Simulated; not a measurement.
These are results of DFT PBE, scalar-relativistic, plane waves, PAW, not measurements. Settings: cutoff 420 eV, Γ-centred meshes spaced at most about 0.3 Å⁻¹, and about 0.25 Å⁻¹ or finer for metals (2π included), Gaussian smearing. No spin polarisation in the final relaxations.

Temperature and zero-point effects are left out.

Compare these two cells of Si3C, each relaxed at this level.

1.

Space group P6/mmm (No. 191). a = 4.915 Å, b = 4.915 Å, c = 2.433 Å, α = 90.00°, β = 90.00°, γ = 120.00°
```csv
atom,site,symmetry,x,y,z
Si,3f,mmm,0.5000,0.0000,0.0000
C,1a,6/mmm,0.0000,0.0000,0.0000
```

2.

Space group Fm-3m (No. 225). a = 5.836 Å, b = 5.836 Å, c = 5.836 Å, α = 90.00°, β = 90.00°, γ = 90.00°
```json
{"atom": "Si", "site": "8c", "symmetry": "-43m", "x": "0.2500", "y": "0.2500", "z": "0.7500"}
{"atom": "Si", "site": "4b", "symmetry": "m-3m", "x": "0.5000", "y": "0.0000", "z": "0.0000"}
{"atom": "C", "site": "4a", "symmetry": "m-3m", "x": "0.0000", "y": "0.0000", "z": "0.0000"}
```

Problem. Which is lower in energy, and by how much?

Solution. Cell 1 is lower, by 193 meV/atom. Cell 1 has space group P6/mmm (No. 191), 12.7 Å³/atom and no gap on its mesh; cell 2 has the BiF3 (D0_3) type, space group Fm-3m (No. 225), 12.4 Å³/atom and no gap. Counting Si atoms around C (those within 1.25 times the shortest such distance or 1.15 times the sum of covalent radii; a plus sign parts nearer from farther groups; the shortest distance is added where it is long for a bond), cell 1 has C 6 from 2.5 Å and cell 2 has C 8+6 from 2.5 Å. Cell 1 and cell 2 both hold Si–Si bonds in all directions. Even the lower one lies +1.22 eV/atom against the reference forms of the elements (uncorrected), so neither is stable at this level. In cell 1, Si has 6 Si at 2.43–2.46 Å and 2 C at 2.46 Å; around C lie 2 C at 2.43 Å and 6 Si at 2.46 Å. In cell 2, Si on a site of symmetry -43m has 4 C at 2.53 Å, 4 Si at 2.53 Å and 6 Si at 2.92 Å; Si on a site of symmetry m-3m is surrounded by 8 Si at 2.53 Å and 6 C at 2.92 Å; C has 8 Si at 2.53 Å and 6 Si at 2.92 Å. Both come from invented guesses. A third cell relaxed alike, in Pmmn, lies 1.04 eV/atom below the lower of the two.

Cells relaxed within their symmetry can be saddle points.

Time and hardware: 3 of the runs behind this (PBE cell relaxation; inputs of 4 to 8 atoms) took 17 to 85 s of wall time each, on one thread of Arm Neoverse V2. Launch command: `dft run input.yaml --threads 1 --pin off --max-ram 2560MiB --backend cpu --events-out ev --progress --plain --runs-dir out`. The hosts were shared with other jobs. The program was a development build.
